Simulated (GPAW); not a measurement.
# TiO (Pm-3m) in GPAW: notebook

One crystal, TiO, is run at these levels: LDA+U; tasks: single point from a typed occupation.

Program: GPAW 26.7.0. These are calculated values, not measurements. Logs are shortened: lines on timing, memory, paths and dates and some standing lists are left out, and cuts for length are marked. The log counts tension as positive stress, the text compression.

## 1. The crystal as given

It takes space group Pm-3m (No. 221, cubic). Conventional cell: a = 2.708 Å, b = 2.708 Å, c = 2.708 Å, α = 90.00°, β = 90.00°, γ = 90.00°. Ti (site symmetry m-3m) is surrounded by 8 O at 2.35 Å. Around O (site symmetry m-3m) lie 8 Ti at 2.35 Å.

The cell comes from a database or a generator and needn't be the stable form of this composition.

## 2. Single point from a typed occupation, LDA+U, collinear spin, ferromagnetic start

run.py reads:

```python
import numpy as np
from ase import Atoms
from ase.units import Ha
from gpaw import PW
from gpaw.dft import DFT
from gpaw.hubbard import aoom

atoms = Atoms(['Ti', 'O'],
              cell=[[2.70834008, 0.0, 0.0],
                    [0.0, 2.70834008, 0.0],
                    [0.0, 0.0, 2.70834008]],
              scaled_positions=[[0.0, 0.0, 0.0],
                                [0.5, 0.5, 0.5]],
              pbc=True)
atoms.set_initial_magnetic_moments([2.0, 0.0])

def hold(setup, l, U, n_smm):
    """Build the Hubbard potential of this atom from a typed occupation matrix."""
    free = setup.hubbard_u.calculate

    def calculate(setup, D_sii):
        energy, dH_sii = free(setup, D_sii)
        m = 2 * l + 1
        first = np.cumsum([0] + [2 * x + 1 for x in setup.l_j])
        blocks = [slice(first[j], first[j] + m) for j, x in enumerate(setup.l_j) if x == l]
        for s, n_mm in enumerate(n_smm):
            _, V_ii = aoom(D_sii[s], l, setup.l_j, setup.n_j, setup.N0_q)
            for i1 in blocks:
                for i2 in blocks:
                    V_ii[i1, i2] *= U / Ha / 2 * (np.eye(m) - 2 * np.array(n_mm))
            dH_sii[s] = V_ii
        return energy, dH_sii

    setup.hubbard_u.calculate = calculate
    return free

# occupation matrices [spin][m][m'] in real spherical harmonics, m = -l ... l
start = {
    0: [[[0.664, -0.3439, -0.267, 0.0056, 0.183],
         [-0.3439, 0.4454, -0.1548, -0.3235, -0.0104],
         [-0.267, -0.1548, 0.4289, 0.3494, -0.1661],
         [0.0056, -0.3235, 0.3494, 0.3847, -0.0997],
         [0.183, -0.0104, -0.1661, -0.0997, 0.077]],
        [[0.0, 0.0, 0.0, 0.0, 0.0],
         [0.0, 0.0, 0.0, 0.0, 0.0],
         [0.0, 0.0, 0.0, 0.0, 0.0],
         [0.0, 0.0, 0.0, 0.0, 0.0],
         [0.0, 0.0, 0.0, 0.0, 0.0]]],
}

dft = DFT(atoms,
          mode=PW(600),
          xc='LDA',
          kpts={'size': (7, 7, 7), 'gamma': True},
          occupations={'name': 'methfessel-paxton', 'order': 0, 'width': 0.05},
          setups={0: ':d,2.0'},
          nbands=21,
          convergence={'density': 0.0001, 'energy': 1e-05},
          maxiter=120,
          symmetry={'point_group': False},
          converge=False,
          txt='gpaw.txt')
free = {a: hold(dft.setups[a], l, 2, start[a]) for a, l in {0: 2}.items()}
dft.converge(steps=16)
for a, calculate in free.items():
    dft.setups[a].hubbard_u.calculate = calculate
dft.converge()
print(f'Energy: {dft.calculate_energy():.6f} eV')
print('Forces (eV/A):')
print(dft.calculate_forces().round(4))
print('Stress (eV/A^3):', dft.calculate_stress().round(6))
print('Moments:', dft.magmoms()[1][:, 2].round(3))
dft.write_converged()
dft.write_gpw_file('gs.gpw')
for a, l in {0: 2}.items():
    setup = dft.setups[a]
    for s, D_ii in enumerate(dft.density.D_asii[a]):
        n_mm = aoom(D_ii, l, setup.l_j, setup.n_j, setup.N0_q)[0]
        print(f'atom {a} spin {s} trace {n_mm.trace():.4f} eigenvalues', *np.linalg.eigvalsh(n_mm).round(3))
        np.savetxt(f'occupation-{a}-{s}.dat', n_mm, fmt='%8.4f')
```

Potentials or basis: the program's PAW data sets (release 1.2.1) made for this functional, pw.

Launch:

```sh
$ OMP_NUM_THREADS=1 python run.py
```

gpaw.txt:

```text
Diagonalizing LCAO Hamiltonian
Converting LCAO to pw mode
   .------.
  /|      |
 * |      |
 | .-O----.
 |/      /
 Ti-----*

Atoms  # Å, Bohr magnetons
|   | symbol |        x |        y |        z |    initial magnetic moments |
|---|--------|----------|----------|----------|-----------------------------|
| 0 |     Ti | 0.000000 | 0.000000 | 0.000000 | ( 0.0000,  0.0000,  2.0000) |
| 1 |      O | 1.354170 | 1.354170 | 1.354170 | ( 0.0000,  0.0000,  0.0000) |

Unit cell  # Å
| periodic |        x |        y |        z |  lengths |    angles |
|----------|----------|----------|----------|----------|-----------|
|      yes | 2.708340 | 0.000000 | 0.000000 | 2.708340 | 90.000000 |
|      yes | 0.000000 | 2.708340 | 0.000000 | 2.708340 | 90.000000 |
|      yes | 0.000000 | 0.000000 | 2.708340 | 2.708340 | 90.000000 |

Number of symmetries: 1
Symmetry operations  # r_c * U_cc + t_c -> r_c
|   | kind |            matrix            |
|---|------|------------------------------|
| 0 |  E   |  1, 0, 0,  0, 1, 0,  0, 0, 1 |

BZ-sampling:
  Number of BZ points: 343
  Number of IBZ points: 172

  Monkhorst-Pack size: [7, 7, 7]
  Monkhorst-Pack shift: [0, 0, 0]

K-points  # in reciprocal-cell coordinates
|     |                                coordinates |     weight |
|-----|--------------------------------------------|------------|
|   0 | (  0.00000000,   0.00000000,   0.00000000) | 0.00291545 |
|   1 | (  0.00000000,   0.00000000,   0.14285714) | 0.00583090 |
|   2 | (  0.00000000,   0.00000000,   0.28571429) | 0.00583090 |
|   3 | (  0.00000000,   0.00000000,   0.42857143) | 0.00583090 |
|   4 | (  0.00000000,   0.14285714,  -0.42857143) | 0.00583090 |
|   5 | (  0.00000000,   0.14285714,  -0.28571429) | 0.00583090 |
|   6 | (  0.00000000,   0.14285714,  -0.14285714) | 0.00583090 |
|   7 | (  0.00000000,   0.14285714,   0.00000000) | 0.00583090 |
|   8 | (  0.00000000,   0.14285714,   0.14285714) | 0.00583090 |
|   9 | (  0.00000000,   0.14285714,   0.28571429) | 0.00583090 |
| ... |                                            |            |
| 171 | (  0.42857143,   0.42857143,   0.42857143) | 0.00583090 |

Plane wave coefficients: 691
Cutoff: 600.0 eV

Spin-components: 2 (collinear spins)
Bands:           21
Projectors:      11
Spin-degeneracy: 1
Datatype:        complex128

Parallelization:
  kpt:    1
  domain: 1
  band:   1

Density:
  Valence electrons: 18.0
  Components: 2
  Grid points: [16 16 16]
  Charge: 0.0  # |e|

Potential:
  Grid points: [16 16 16]

species:
  Ti:
    name:    Titanium
    Z:       22.0
    valence: 12
    core:    10
    charge:  0.0  # [|e|]
    Hubbard: {U: 2.0,  # eV
              l: 2,
              scale: True}
    compensation charges:
      type: gauss
      rc: 0.38  # [Å]
      lmax: 2
    cutoffs:
      filter: 2.23  # [Å]
      core: 1.02  # [Å]
    projectors
    | kind |    occ | energy [eV] | rcut [Å] |
    |------|--------|-------------|----------|
    |   3s |  2.000 |     -62.257 |    1.270 |
    |   4s |  2.000 |      -4.593 |    1.270 |
    |   3p |  6.000 |     -38.791 |    1.058 |
    |   4p |  0.000 |      -1.536 |    1.058 |
    |   3d |  2.000 |      -4.463 |    1.058 |
    |    d |        |      22.748 |    1.058 |

    Using partial waves for Ti as LCAO basis

  O:
    name:    Oxygen
    Z:       8.0
    valence: 6
    core:    2
    charge:  0.0  # [|e|]
    compensation charges:
      type: gauss
      rc: 0.21  # [Å]
      lmax: 2
    cutoffs:
      filter: 1.17  # [Å]
      core: 0.83  # [Å]
    projectors
    | kind |    occ | energy [eV] | rcut [Å] |
    |------|--------|-------------|----------|
    |   2s |  2.000 |     -23.752 |    0.688 |
    |   2p |  4.000 |      -9.195 |    0.598 |
    |    s |        |       3.459 |    0.688 |
    |    p |        |      18.016 |    0.598 |
    |    d |        |       0.000 |    0.619 |

    Using partial waves for O as LCAO basis

Reference energy: -25201.857128  # eV

eigensolver:
  PPCG
  Converge bands: occupied
  niter=2

density mixing:
  MSR1-Mixer
  Pratt-step length: 0.05
  Maximum mixing coefficient: 0.75
  Old densities: 10
  SVD Regularization: 0.005
  Good broyden scale: 1.0
  Trust region scale: 1.0
  Backstep threshold: 4.0
  History deletion threshold: 6.0
  Fourier metric: weight=20.0, sigma=0.015

occupation numbers:
  Methfessel-Paxton:
    width: 0.0500  # eV
    order: 0

poisson solver:
  ecut: 4800.0  # eV

xc functional:
  name: None

convergence criteria:
- Maximum integral of absolute [dens]ity change: 0.0001 electrons / valence electron
- Maximum [total energy] change in last 3 cyles: 1e-05 eV / valence electron
- Maximum integral of absolute [eigenst]ate change: 4e-08 eV^2 / valence electron
maximum number of iterations: 120

SCF iterations
|iter     | |      energy | eigst |  dens |  magmom |
|---------|-|-------------|-------|-------|---------|
|iter:   1| |  -15.842244 | -0.21 |       |  +2.0028|
|iter:   2| |  -16.103078 | -2.42 | -0.90 |  +1.9547|
|iter:   3| |  -15.264862 | -2.18 | -1.01 |  +1.9024|
|iter:   4| |  -15.112774 | -3.19 | -1.25 |  +1.8145|
|iter:   5| |  -15.099562 | -3.51 | -1.34 |  +1.5960|
|iter:   6| |  -15.109403 | -3.72 | -1.55 |  +1.3219|
|iter:   7| |  -15.132421 | -4.49 | -1.96 |  +1.2189|
|iter:   8| |  -15.140359 | -5.00 | -2.10 |  +1.1526|
|iter:   9| |  -15.164822 | -4.65 | -2.19 |  +1.0624|
|iter:  10| |  -15.206474 | -4.70 | -2.31 |  +0.9715|
|iter:  11| |  -15.264695 | -4.52 | -2.47 |  +0.8847|
|iter:  12| |  -15.282178 | -5.51 | -2.82 |  +0.8926|
|iter:  13| |  -15.288058 | -6.61 | -3.35 |  +0.8902|
|iter:  14| |  -15.286315 | -6.86 | -3.77 |  +0.8977|
|iter:  15| |  -15.287487 | -7.68c| -3.95 |  +0.8942|
convergence criteria:
- Maximum integral of absolute [dens]ity change: 0.0001 electrons / valence electron
- Maximum [total energy] change in last 3 cyles: 1e-05 eV / valence electron
- Maximum integral of absolute [eigenst]ate change: 4e-08 eV^2 / valence electron
maximum number of iterations: 120

SCF iterations
|iter     | |      energy | eigst |  dens |  magmom |
|---------|-|-------------|-------|-------|---------|
|iter:   1| |  -15.287369 | -9.29c|       |  +0.8946|
|iter:   2| |  -15.669627 | -3.70 | -5.09c|  +0.8946|
|iter:   3| |  -15.669630 | -7.18 | -1.27 |  +0.8946|
|iter:   4| |  -15.670641 | -7.87c| -1.27 |  +0.8935|
|iter:   5| |  -15.669631 | -7.93c| -1.27 |  +0.8946|
|iter:   6| |  -15.670186 | -8.24c| -1.27 |  +0.8940|
|iter:   7| |  -15.669632 | -8.24c| -1.27 |  +0.8946|
|iter:   8| |  -15.670064 | -7.93c| -1.27 |  +0.8941|
|iter:   9| |  -15.669632 | -7.95c| -1.27 |  +0.8946|
|iter:  10| |  -15.669996 | -7.55c| -1.27 |  +0.8942|
[... 78 further cycles ...]
|iter:  89| |  -15.942628 | -3.12 | -1.28 |  +0.5354|
|iter:  90| |  -16.065606 | -3.53 | -1.55 |  +0.2666|
|iter:  91| |  -16.088453 | -3.97 | -1.99 |  +0.1802|
|iter:  92| |  -16.090128 | -4.93 | -2.46 |  +0.1846|
|iter:  93| |  -16.091074 | -5.36 | -2.69 |  +0.1864|
|iter:  94| |  -16.091580 | -5.65 | -2.97 |  +0.1828|
|iter:  95| |  -16.091695 | -6.04 | -3.30 |  +0.1821|
|iter:  96| |  -16.091718c| -6.63 | -3.62 |  +0.1813|
|iter:  97| |  -16.091724c| -6.88 | -3.93 |  +0.1815|
|iter:  98| |  -16.091725c| -7.67c| -4.29c|  +0.1816|
SCF steps: 98
Energy contributions relative to reference atoms: (reference = -25201.857128)

Energy contributions:
  Kinetic:           6.983906
  Coulomb:          -7.058158
  Zero:              0.078348
  External:          0.000000
  Xc:              -16.095288
  Entropy:          -0.001065
  Spinorbit:         0.000000
  ----------------------------
  Free energy:     -16.092258
  Extrapolated:    -16.091725

Forces  # eV/Ang
|       x |        y |        z |
|---------|----------|----------|
| 0.00000 | -0.00000 |  0.00000 |  # Ti   0
| 0.00000 | -0.00000 | -0.00000 |  # O    1

Stress tensor  # eV/Ang^3
|        x |        y |        z |
|----------|----------|----------|
| 0.186725 | 0.000001 | 0.000001 |
| 0.000001 | 0.186842 | 0.000002 |
| 0.000001 | 0.000002 | 0.186759 |

Total magnetic moment: (0.000000, 0.000000, 0.181632)

Local magnetic moments
|        x |        y |        z |
|----------|----------|----------|
| 0.000000 | 0.000000 | 0.134785 |  # Ti   0
| 0.000000 | 0.000000 | 0.008719 |  # O    1

Fermi level: 11.779
Eigenvalues  # (at kpt = [0.000, 0.000, 0.000])
| band index |      eig [eV] | occ [0-1] |      eig [eV] | occ [0-1] |
|------------|---------------|-----------|---------------|-----------|
|          0 |       -46.058 |     1.000 |       -45.915 |     1.000 |
|        ... |               |           |               |           |
|          2 |       -22.264 |     1.000 |       -22.124 |     1.000 |
|          3 |       -22.264 |     1.000 |       -22.123 |     1.000 |
|          4 |        -9.533 |     1.000 |        -9.507 |     1.000 |
|          5 |         7.134 |     1.000 |         7.160 |     1.000 |
|          6 |         7.135 |     1.000 |         7.160 |     1.000 |
|          7 |         7.135 |     1.000 |         7.160 |     1.000 |
[... 8 lines left out ...]
|         16 |        31.379 |     0.000 |        31.439 |     0.000 |
|         17 |        31.379 |     0.000 |        31.439 |     0.000 |
|        ... |               |           |               |           |
|         20 |        37.223 |     0.000 |        37.286 |     0.000 |

No gap
No difference between direct/indirect transitions
Writing to gs.gpw (mode='')

  __  _  _
 | _ |_)|_||  |
 |__||  | ||/\| - 26.7.0

Input parameters:
  mode=PW(ecut=600.0),
  convergence={'density': 0.0001, 'energy': 1e-05},
  kpts=MonkhorstPack(size=(7, 7, 7), gamma=True),
  maxiter=120,
  nbands=21,
  occupations=Occupations(name='methfessel-paxton', order=0, width=0.05),
  setups={0: ':d,2.0'},
  symmetry=Symmetry(point_group=False),
  xc=XC(name='LDA')
# Writing to gs.gpw (mode='')
```

Run time: 9.3 min. Hardware: 1 thread of Intel Xeon at 2.70GHz, shared host; peak memory 0.23 GiB.

Results:

| Quantity | Value |
| --- | --- |
| Free energy | -16.0923 eV |
| Pressure | -29.9 GPa |
| Band gap on the k mesh | none (metal or under the smearing width) |
| Net moment | 0.18 μB per cell |
| Site moments | Ti +0.13; O +0.01 μB |

Eigenvalues of the final occupation matrices:
```
   site  spin  trace               eigenvalues
atom 1      1   1.21  0.07 0.07 0.07 0.51 0.51
atom 1      2   1.03  0.07 0.07 0.07 0.42 0.42
```

Caveat: the cutoff is short for stress and forces, so pressures can be off by a GPa or more; the occupation matrix was held by a function in the script for the first cycles and then freed; the end state hangs on it; the pressure on the cell as given is tens of GPa.

(Part 1 of 2 ends here.)
